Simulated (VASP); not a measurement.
## TlBr in VASP 6.6.1, single-point calculation

INCAR

```
LASPH = .TRUE.
LCHARG = .FALSE.
ISMEAR = 0
NELM = 120
GGA = CA
EDIFF = 1E-7
ISIF = 2
ADDGRID = .TRUE.
PREC = Accurate
LWAVE = .FALSE.
IBRION = -1
LREAL = .FALSE.
ENCUT = 520
NSW = 0
SIGMA = 0.01
NBANDS = 17
```

KPOINTS

```
KPOINTS created by Atomic Simulation Environment
0
Gamma
5 5 5
0 0 0
```

POSCAR

```
Tl Br
 1.0000000000000000
    -0.0000000000000000    3.3407209143766226    3.3407209143766226
     3.3407209143766226   -0.0000000000000000    3.3407209143766226
     3.3407209143766226    3.3407209143766226   -0.0000000000000000
 Tl  Br
   1   1
Cartesian
 -0.0000000000000000 -0.0000000000000000 -0.0000000000000000
  3.3407209143766226  3.3407209143766226  3.3407209143766226
```

The recommended LDA PAW datasets give the neutral cell 20 valence electrons.

Command

```
mpirun -np 1 vasp_std
```

Question: How does this run end, and what does it give?

Answer: It converged. Results: gap between bands v and c on the k mesh 2.44 eV; least direct gap on the k mesh 2.44 eV; pressure -2.3 GPa. Band v is the last that the valence electrons fill when counted band by band, and c is the next.

OSZICAR

```
N       E                     dE             d eps       ncg     rms          rms(c)
DAV:   1     0.997384903535E+02    0.99738E+02   -0.95343E+03   348   0.100E+03
DAV:   2    -0.214285332703E+01   -0.10188E+03   -0.99237E+02   408   0.214E+02
DAV:   3    -0.664089224500E+01   -0.44980E+01   -0.44870E+01   412   0.398E+01
DAV:   4    -0.667140509927E+01   -0.30513E-01   -0.30510E-01   445   0.382E+00
DAV:   5    -0.667174601408E+01   -0.34091E-03   -0.34091E-03   413   0.391E-01    0.276E+00
DAV:   6    -0.647268208645E+01    0.19906E+00   -0.37888E-01   360   0.269E+00    0.163E+00
DAV:   7    -0.645558895727E+01    0.17093E-01   -0.97732E-02   399   0.120E+00    0.816E-01
DAV:   8    -0.645473348654E+01    0.85547E-03   -0.13410E-02   377   0.676E-01    0.178E-01
DAV:   9    -0.645424264781E+01    0.49084E-03   -0.19066E-03   374   0.212E-01    0.712E-02
DAV:  10    -0.645430090609E+01   -0.58258E-04   -0.14561E-04   395   0.605E-02    0.116E-02
DAV:  11    -0.645430119201E+01   -0.28591E-06   -0.23442E-05   385   0.197E-02    0.112E-02
DAV:  12    -0.645430097022E+01    0.22179E-06   -0.29018E-06   419   0.117E-02    0.524E-03
DAV:  13    -0.645430100781E+01   -0.37596E-07   -0.28285E-07   438   0.285E-03
   1 F= -.64543010E+01 E0= -.64543010E+01  d E =-.143989E-18
```

These settings aren't sound, so the numbers aren't properties of the crystal.

On sound settings LDA gives a gap of 1.93 eV on its mesh and a pressure of -2.3 GPa for the intended cell.

Time and hardware: the VASP run behind this (2 atoms in its input) took 27 s on one MPI rank of Intel Xeon Platinum 8488C. The host was shared with other jobs.
